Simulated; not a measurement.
Sn started on a Ga site and a N vacancy, 3.73 Å apart on the ideal sites in wurtzite GaN, 95 atoms, charge −1

All numbers come from an electronic-structure code (PAW, plane waves, no spin–orbit coupling) at the single k point (¼, ¼, ¼) without its symmetry partners. The atoms were relaxed with PBEsol in a fixed cell; other functionals are single points on those atoms unless said otherwise. The valence top and gap of the host come from its small cell on a dense mesh, with the band extrema sought between the mesh points, lined up by the mean potential, PBEsol gap 1.87 eV, r²SCAN gap 2.35 eV. The charge correction uses an assumed dielectric constant of 9.5.

Relaxed structure:

```xyz
95
Lattice="9.5482 0.0000 0.0000 0.0000 11.0254 0.0000 0.0000 0.0000 10.3712" Properties=species:S:1:pos:R:3 pbc="T T T"
Ga    1.5544    0.9009    2.5352
Ga    1.7516    0.9182    7.5870
Ga    9.5451    3.6666    2.5766
Ga    0.0665    3.6527    7.7597
Ga    4.7350    0.9272    2.6088
Ga    4.6289    1.1421    7.8408
Ga    3.1473    3.6548    2.5146
Ga    3.3820    3.4635    7.8037
Ga    1.5823    6.4223    2.5970
Ga    1.6341    6.3849    7.7702
Ga    9.5397    9.1848    2.5731
Ga    9.5363    9.1570    7.7696
Ga    7.9527    0.9170    2.5841
Ga    7.9794    0.9157    7.7683
Ga    6.3810    3.6619    2.5528
Ga    6.4355    3.6533    7.8084
Ga    4.7681    6.4499    2.5565
Ga    4.8047    6.5159    7.8231
Ga    3.1645    9.1950    2.5840
Ga    3.1801    9.2260    7.7634
Ga    7.9523    6.4325    2.5937
Ga    7.9625    6.4341    7.7784
Ga    6.3509    9.2043    2.6031
Ga    6.3399    9.2683    7.7774
Ga    9.5286    1.8149    5.1735
Ga    0.0212    1.8323   10.3150
Ga    3.0157    1.7562    5.3419
Ga    3.1820    1.8275   10.3471
Ga    1.5674    4.5633    5.2073
Ga    1.5956    4.6004   10.3491
Ga    9.5404    7.3340    5.1897
Ga    0.0057    7.3509   10.3629
Ga    6.3389    1.7835    5.2037
Ga    6.3768    1.8245    0.0137
Ga    4.7853    4.5999   10.3689
Ga    3.1528    7.3841    5.1937
Ga    3.1729    7.3632   10.3695
Ga    1.5508   10.0901    5.1617
Ga    1.5894   10.1229   10.3153
Ga    7.9857    4.5884    5.1972
Ga    7.9779    4.5950   10.3639
Ga    6.3761    7.3915    5.2018
Ga    6.3802    7.3700    0.0039
Ga    4.7382   10.1453    5.2103
Ga    4.7715   10.1093    0.0094
Ga    7.9508   10.1018    5.1801
Ga    7.9571   10.1129   10.3635
N     9.5228    1.8456    1.9029
N     0.0199    1.8252    7.1201
N     3.1541    1.8186    1.9261
N     1.5645    4.6048    1.9287
N     1.7082    4.5203    7.1554
N     9.5431    7.3426    1.9474
N     0.0202    7.3054    7.1366
N     6.3518    1.8260    1.9656
N     6.3873    1.8366    7.1402
N     4.7779    4.5960    1.9674
N     4.8873    4.6911    7.2499
N     3.1665    7.3512    1.9515
N     3.2027    7.3644    7.1400
N     1.5778   10.0859    1.9009
N     1.5543   10.0314    7.1023
N     7.9600    4.6020    1.9445
N     8.0067    4.5948    7.1417
N     6.3691    7.3643    1.9572
N     6.3889    7.4139    7.1477
N     4.7594   10.1053    1.9675
N     4.7455   10.2112    7.1578
N     7.9461   10.1043    1.9452
N     7.9629   10.1053    7.1289
N     1.4834    0.8514    4.4393
N     1.6028    0.9237    9.6518
N     9.5367    3.6620    4.5302
N     0.0089    3.6822    9.7097
N     4.7075    0.9439    4.5635
N     4.7973    0.9071    9.8037
N     3.0696    3.6092    4.4527
N     3.1895    3.6926    9.7839
N     1.5860    6.4139    4.5552
N     1.5944    6.4385    9.7198
N     9.5153    9.1516    4.5236
N     9.5369    9.1810    9.7198
N     7.9294    0.9030    4.5323
N     7.9619    0.9177    9.7206
N     6.4360    3.6245    4.5107
N     6.3849    3.6707    9.7566
N     4.7673    6.5016    4.5197
N     4.7814    6.4546    9.7654
N     3.1629    9.1964    4.5347
N     3.1864    9.1881    9.7191
N     7.9362    6.4236    4.5487
N     7.9568    6.4343    9.7313
N     6.3371    9.2114    4.5539
N     6.3637    9.1976    9.7316
Sn    4.7303    4.5418    5.2089
```

Chemical potentials μ are those of reference phases of the elements at zero temperature by the same functional (the usual solids, diamond for C, grey Sn, and the molecules H2, N2, O2, F2, Cl2, Br2 and S8).

```csv
functional,E(defect) − E(host) − Σ nμ + q·E_VBM (eV),monopole (eV),alignment (eV),formation energy at E_F = VBM (eV),moment (μB),"wall time, shared host"
PBEsol,8.96,0.21,-0.09,9.08,1.0,15 s on NVIDIA H100 (relaxation)
```

(1) Estimate the formation energy and moment that r²SCAN gives on these atoms.

r²SCAN one-electron levels near the gap (the ten most localised at most), from the host's valence top, not corrected for the charge's images:

```tsv
level (eV)	spin	filling	atoms sharing it	element of the atom with most weight
-0.24	up	1.00	58.1	spread
-0.23	down	1.00	58.9	spread
2.13	up	1.00	13.5	Ga
2.20	down	1.00	13.6	Ga
2.62	up	1.00	15.2	Ga
```

The charge may sit partly in a band of the host, at the cell's one k point and not at the band edge; then the formation energy is too high and the charge correction doesn't apply as it stands.

All elements are taken at their own reference at once; growth conditions shift these energies, within the limits that competing phases set.

One k point and a cell of this size can leave errors of several tenths of an eV in such numbers.

Answers

(1) 10.08 eV at E_F = VBM (9.95 eV before the monopole term 0.21 eV and the alignment -0.08 eV), moment 1.0 μB.
